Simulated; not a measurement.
AlAs, NiAs type, relaxed with r2SCAN: 6 runs in a plane-wave code, each a construction of maximally localised Wannier functions. The symmetry is P6_3/mmc (No. 194, hexagonal); conventional cell a = 3.758 Å, c = 5.907 Å, 18.06 Å³ an atom. Around Al lie 6 As at 2.62 Å; around As lie 6 Al at 2.62 Å. Spin-unpolarised throughout. Whether this structure exists isn't addressed.

```
Al As
1.0
     3.75797    0.00000    0.00000
    -1.87899    3.25450    0.00000
     0.00000    0.00000    5.90689
Al As
2 2
Cartesian
  0.0000 0.0000 0.0000
  0.0000 0.0000 2.9534
  0.0000 2.1697 1.4767
  1.8790 1.0848 4.4302
```

Windows count from the Fermi level (the cell has no gap); a dash means that no such window was set (without an outer window there is no disentanglement). Rows marked drawn have settings drawn at random (some not listed).

```
functional  SCF mesh             trial orbitals  functions     mesh  window (eV)  frozen (eV)  settings  Ω total (Å²)  Ω invariant (Å²)  largest spread (Å²)  least projectability  interpolation miss of the model's filled bands (eV, to the nearest computed level)
       PBE     6×6×4                 As s, As p          8    6×6×4            –            –    chosen         21.51             17.94                 3.67                  0.62                                                                               0.175
       PBE     6×6×4                 As s, As p          8    6×6×2            –            –    chosen         19.04             15.81                 3.41                  0.62                                                                               0.420
       PBE     6×6×4                 As s, As p          8  12×12×4            –            –    chosen         23.85             20.41                 3.97                  0.58                                                                               0.175
       PBE     6×6×4                       As p          6    6×6×4            –            –    chosen         23.36             21.63                 4.44                  0.55                                                                               0.170
    r2SCAN     6×6×4                 As s, As p          8    6×6×4            –            –    chosen         20.29             17.01                 3.36                  0.65                                                                               0.145
       PBE     6×6×4  As s, As p (plain search)          8    6×6×4            –            –     drawn         23.30             17.94                 4.26                  0.62                                                                               0.174
```

For As s, As p with PBE the spread goes 19.04 Å² (6×6×2), 21.51 Å² (6×6×4), 23.85 Å² (12×12×4).

The runs are scalar-relativistic, without spin-orbit coupling.

Timing: 6 timed runs behind this (inputs of 4 atoms) took 4.2 to 9.1 s of wall time each (median 4.8 s), on 4 threads of Arm Neoverse N1. Launch command: `dft run input.yaml --threads 4 --pin off --max-ram 3686MiB --backend cpu --events-out ev --progress --plain --runs-dir out`. The hosts were shared, and the program was a development build.
